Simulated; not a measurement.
The numbers come from plane-wave PAW DFT: r2SCAN, no spin polarisation, 500 eV, 3×5×3 (shifted by 0, 0, 0.5 steps) k points, fermi-dirac occupations (width 0.0386 eV). Nothing was relaxed.

Computed maps in the lattice plane spanned by a (left to right, 6.19 Å, 19 points from zero) and c (bottom to top, 7.11 Å, 22 points from zero), 90° apart, at height 0.250 along b. The fields are smooth PAW ones with compensation charges, not the true ones near nuclei.

Valence density. Digits on a logarithmic scale: 0 up to 0.03 e/Å³, each further digit a factor of 1.6, 9 from 1.3 e/Å³ up:
```
6899986557776555555
5677765579998644445
5666555699999754444
7765544699999854446
9997444589999754468
9998544469998644589
9999544446665544589
9998544444555555589
9996544444566665568
7765555445679986556
5555565556799998655
4456676666999999754
4556777766999999754
4457756766899999654
4456777766789997654
4556777655567777654
5566766554456777765
6789876544456777766
7999996544456775776
8999997544456777776
8999997654455677666
7999997555555566556
```

ELF. Ten even steps from '0' (0.00) to '9' (0.82):
```
3466533313542123322
3444333149997112222
1234442189579401211
3321221298149611101
9983111179899411127
7797111038996111169
2198112101221132179
7797112211123443159
9982012222344334227
4421233222344543322
1125665432367764442
3579865642478875454
3689501663478885454
2588300574368874443
2478612775345543542
2357887764433357753
4333567643346788875
4344334432357841476
3577643432368700176
3788864553478831375
3788864553357876653
3678754531112566532
```

The cell is ZrBPt. Which atoms lie within 0.2 Å of this plane, and where (fractions of a and c)?

Pt at (0.15, 0.06), Pt at (0.67, 0.42), Zr at (0.03, 0.68), Zr at (0.54, 0.82), B at (0.28, 0.37), B at (0.78, 0.14). The whole cell:
```
Pt Zr B
1.0
     6.19190    0.03970    0.00923
     0.02348    3.65496    0.06024
     0.01055    0.11641    7.11203
Pt Zr B
4 4 4
Cartesian
  0.9403 0.9265 0.4192
  2.3342 2.9345 3.9607
  4.1307 1.0396 3.0402
  5.4013 2.9183 6.7679
  0.2063 0.9035 4.8710
  2.9076 2.6778 1.2304
  3.3668 1.1761 5.8882
  6.0945 2.6451 2.4595
  1.7294 0.9611 2.6187
  1.4889 2.8049 6.2140
  4.8565 1.0202 0.9954
  4.7409 2.6487 4.5031
```

Origin: a known structure type with other elements, at an estimated volume, so it need not be a known compound. Caveats: many states at the Fermi level without spin polarisation, so a magnetic state may lie lower; the k mesh is coarse if the cell is a metal; atoms or cell far from equilibrium.

The run behind this (12 atoms in its input) took 2.5 min of wall time on one thread (processor not recorded). The program was a development build.
